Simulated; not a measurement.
Computed with an electronic-structure code, DFT PBE, scalar-relativistic, plane waves, PAW. All cells share a 420 eV cutoff and Γ-centred k meshes spaced at most about 0.3 Å⁻¹ (about 0.25 or finer for metals, 2π included). Spin is collinear.

All energies are static (0 K, no zero-point motion).

Two relaxed structures of MnAl2B3:

1. (parallel moments up to 2.0 μB)

```
CELL_PARAMETERS angstrom
2.95530 0.00000 0.00000
-1.47765 2.55936 0.00000
0.00000 0.00000 15.80645
ATOMIC_POSITIONS crystal
Al 0.00000 0.00000 0.89469
Al 0.00000 0.00000 0.10531
Al 0.66667 0.33333 0.57302
Al 0.33333 0.66667 0.42698
Mn 0.00000 0.00000 0.69931
Mn 0.00000 0.00000 0.30069
B 0.66667 0.33333 0.79242
B 0.33333 0.66667 0.79225
B 0.33333 0.66667 0.20758
B 0.66667 0.33333 0.20775
B 0.33333 0.66667 0.00007
B 0.66667 0.33333 0.99992
```

2. (opposed moments near 2.1 μB on the magnetic atoms; signs in the order of the file 0 0 0 0 + − 0 0 0 0 0 0)

```
CELL_PARAMETERS angstrom
2.98675 0.00000 0.00000
-1.49337 2.58660 0.00000
0.00000 0.00000 15.97214
ATOMIC_POSITIONS crystal
Al 0.00000 0.00000 0.71003
Al 0.00000 0.00000 0.28997
Al 0.66667 0.33333 0.56957
Al 0.33333 0.66667 0.43043
Mn 0.00000 0.00000 0.08632
Mn 0.00000 0.00000 0.91367
B 0.33333 0.66667 0.18914
B 0.66667 0.33333 0.19092
B 0.33333 0.66667 0.00004
B 0.66667 0.33333 0.99996
B 0.66667 0.33333 0.81086
B 0.33333 0.66667 0.80908
```

Question: Which arrangement of the elements on these sites is preferred, and by what margin?

Answer: Cell 2 is lower, by 15 meV/atom. The two share one framework of sites and differ in which element sits where. Cell 1 has space group P-3m1 (No. 164), 10.0 Å³/atom and no gap on its mesh; cell 2 has space group P-3m1 (No. 164), 10.3 Å³/atom and no gap. Counting B atoms around Al and Mn (those within 1.25 times the shortest such distance or 1.15 times the sum of covalent radii, 1.27 where that leaves under three; a plus sign parts nearer from farther groups; the shortest distance is added where it exceeds 1.18 times the sum of covalent radii; a slash parts the counts of unlike sites), cell 1 has Mn 6, Al 1+3 from 3.5 Å/12 and cell 2 has Mn 12, Al 4 from 3.9 Å/6. Cell 1 and cell 2 both hold B–B nets. Their magnetic states differ too, which can make part of the margin. The lower one is the more open, so pressure narrows the difference. In cell 1, Al on its first site has 12 B at 2.35–2.38 Å; Mn has 6 B at 2.25 Å and 3 Al at 2.63 Å; B on its first site has 3 B at 1.71 Å, 3 Mn at 2.25 Å and 3 Al at 2.35 Å; 3 more sites not described. In cell 2, Al on its first site has 6 B at 2.34–2.36 Å and 9 Al at 2.83–2.99 Å; Mn is surrounded by 6 B at 2.21 Å and 6 B at 2.38–2.40 Å; B on its first site is surrounded by 3 B at 1.72 Å, 3 Al at 2.36 Å and 3 Mn at 2.38 Å; 3 more sites not described. Both come from invented guesses.

For metals, differences of a few meV/atom aren't resolved. Another magnetic order may lie lower. Cells relaxed within their symmetry can be saddle points.
